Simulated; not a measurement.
**Equation of state of potassium, omega (AlB2-type)**

The calculation used DFT, revPBE, plane waves (420 eV) with PAW, scalar-relativistic. (PAW data from PBE, frozen cores regenerated.)

The cell is scaled uniformly from the relaxed one, with fractional coordinates and shape fixed. Energies are extrapolated to zero smearing, pressures are those at the given smearing. Magnetic state: spin not included.

```csv
V (Å³/atom),E − E₀ (meV/atom),P (GPa)
70.604,13.3,0.50
73.814,5.5,0.31
77.023,1.3,0.15
80.232,0.0,0.01
83.442,1.2,-0.10
86.651,4.3,-0.19
89.860,9.2,-0.27
```

**Question.** Fit a third-order Birch-Murnaghan equation.

**Answer.** V₀ = 80.21 Å³/atom, B₀ = 3.0 GPa, B₀′ = 3.7.

Cost: 7 timed runs behind this (revPBE equation of state; inputs of 3 atoms) took 2.7 to 3.7 s of wall time each (median 3 s), on 2 threads (processor not recorded). The program was a development build.
